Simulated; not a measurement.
# Relaxing CsSn2

Level of theory: DFT PBE, scalar-relativistic, plane waves, PAW.

The start puts CsSn2 on the AlB2 structure type (P6/mmm, No. 191), with Cs in place of Al, Sn in place of B, at a guessed volume.

The final relaxation ran on this input, with the default PAW datasets:

```yaml
crystal:
  lattice:
    - [5.0771501899, 0.0, 0.0]
    - [-2.538575095, 4.3969410433, 0.0]
    - [0.0, 0.0, 6.1841140566]
  atoms:
    - { symbol: Cs, position: [0.0, 0.0, 0.0] }
    - { symbol: Sn, position: [0.3333333333, 0.6666666667, 0.5] }
    - { symbol: Sn, position: [0.6666666667, 0.3333333333, 0.5] }
basis:
  ecutwfc: 420
kpoints:
  mp_grid: { grid: [12, 12, 8] }
hamiltonian:
  xc: pbe
scf:
  occupations: { method: gaussian, width: 0.1 }
output:
  forces: true
  stress: true
  eigenvalues: true
relax:
  adjacent_minimum: "off"
  f_tol: 0.01
  max_steps: 80
  cell: { stress_tol: 0.05 }
```

Launched as:

```bash
dft run input.yaml --threads 1 --pin off --max-ram 2560MiB --backend cpu --events-out ev --progress --plain --runs-dir out
```

It took 21 s on 1 thread of AMD EPYC 9B45 (Zen 5), on a shared host, peak memory 0.61 GiB.

The program printed at the end:

```
SCF converged after 5 iterations
Free energy (F): -17719.550684 eV
Harris-Foulkes:  -17719.550684 eV  (|F-HF|=7.28e-12)
Internal energy: -17719.535091 eV  (E = F + TS)
E sigma→0 (E₀):  -17719.542887 eV
Entropy (-TS):   -0.015593 eV (-5.198 meV/atom)
Fermi energy:    5.944856 eV
--- Per-component energies (eV) ---
  E_band       = -345.251783
  E_kinetic    = 514.643192
  E_local      = -3167.808456  (includes V_loc(G=0)·N_el)
  E_nonlocal   = -34.651200
  E_hartree    = 1695.627330
  E_xc         = -938.120330
  E_vxc        = -316.799133  (∫ρ·V_xc dr)
  E_paw        = -13339.600922  (= ΣΔE_a)
  E_vpaw       = -731.890730  (= ΣTr[D̂ρ^β])
  E_aug_tail   = -0.000002  (compensation charges beyond the density's cutoff)
  E_ewald      = -2449.624702
  E_smearing   = -0.015593  (= −TS)
  E_closure    =  0.000000  (closes the sum)
  Σ components = -17719.550684   (vs F -17719.550684, Δ=0.00e0)
--- Forces (eV/Å), atoms counted from 1 ---
  atom   1  Cs     0.00000000     0.00000000     0.00000000
  atom   2  Sn     0.00000000     0.00000000     0.00000000
  atom   3  Sn     0.00000000     0.00000000     0.00000000
  max |Σ_I F_I| component: 9.25e-18 eV/Å
--- Stress (GPa, compression-positive) ---
        0.025033       0.000000       0.000000
        0.000000       0.025033       0.000000
        0.000000       0.000000       0.038698
  P = ⅓ Tr σ = 0.0296 GPa (0.296 kbar)
--- Relaxed structure (3 steps of the walk, 3 accepted, 1 SCFs on fresh bases) ---
  F+E_penalty+E_count = -17719.55068367 eV   max|allowed force component| = 1.149e-16 eV/Å   (the final SCF, on the basis selected at the relaxed cell)
  cell:  # Å, volume = 136.9105 Å³
    - [5.040069, 0.000000, 0.000000]
    - [-2.520035, 4.364828, 0.000000]
    - [0.000000, 0.000000, 6.223477]
  atoms:
    - { symbol: Cs, position: [0.000000, 0.000000, 0.0] }
    - { symbol: Sn, position: [0.333333, 0.666667, 0.5] }
    - { symbol: Sn, position: [0.666667, 0.333333, 0.5] }
```

Absolute energies hang on the potentials; compare differences alone.

The result has space group P6/mmm (No. 191). Cs is coordinated by 12 Sn at 4.26 Å; around Sn lie 3 Sn at 2.91 Å.

Against the elements it lies at -0.12 eV/atom. The zero of energy is the elements' standard structures at the same level; no fitted shifts are applied.

The k mesh leaves about 4 meV/atom of noise in metals.

A later test with randomly moved atoms lowered the energy by 79 meV/atom on a coarse mesh, so it isn't stable against such moves and is likely a saddle point held by symmetry.